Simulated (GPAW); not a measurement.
A run of GPAW 26.7.0 is set up as follows.

Contents of run.py:

```python
from ase.dft.bandgap import bandgap
from ase.io import read, write
from ase.units import GPa
from gpaw import GPAW, PW

atoms = read('TiO.xyz')

calc = GPAW(mode=PW(800),
            xc='MGGA_X_R2SCAN+MGGA_C_R2SCAN',
            kpts={'size': (10, 10, 9), 'gamma': True},
            occupations={'name': 'fermi-dirac', 'width': 0.05},
            nbands=19,
            convergence={'density': 1e-05, 'energy': 1e-05},
            maxiter=150,
            txt='gpaw.txt')
atoms.calc = calc
energy = atoms.get_potential_energy()
forces = atoms.get_forces()
stress = atoms.get_stress()
calc.write('gs.gpw')
write('result.traj', atoms)
print(f'Energy: {energy:.6f} eV')
print('Forces (eV/A):')
print(forces.round(4))
print('Stress (GPa):', (stress / GPa).round(3))
print('Fermi level:', round(calc.get_fermi_level(), 4), 'eV')
print(f'Gap: {bandgap(calc)[0]:.4f} eV, direct: {bandgap(calc, direct=True)[0]:.4f} eV')
```

File TiO.xyz:

```xyz
2
Lattice="3.0094341535 0.0000000000 0.0000000000 -1.5047170767 2.6062464279 0.0000000000 0.0000000000 0.0000000000 2.9370586300" Properties=species:S:1:pos:R:3 pbc="T T T"
Ti     0.0000000000      0.0000000000      0.0000000000
O      1.5047170769      0.8687488092      1.4685293150
```

Potentials or basis: GPAW PAW data sets (gpaw-data 1.2.1), pw.

Launch:

```sh
$ OMP_NUM_THREADS=1 python run.py
```

Problem. Estimate the pressure.

Solution. -30.4 GPa.

Problem. Predict the band gap on the k mesh.

Solution. None (metal or under the smearing width).

Stress tensor (GPa, compression positive):
```
-32.41   0.00   0.00
  0.00 -32.41   0.00
  0.00   0.00 -26.34
```

Caveat: the pressure on the cell as given is tens of GPa; the PAW data sets were made with another functional, which shifts forces and pressure a little; semilocal functionals often make such compounds metallic where correlation or magnetic order opens a gap, which also shifts bond lengths.

Timing: the r2SCAN single point behind this (2 atoms in its input) took 65 s of wall time on one thread of Arm Neoverse V1. The host was shared with other jobs, which can slow a run.
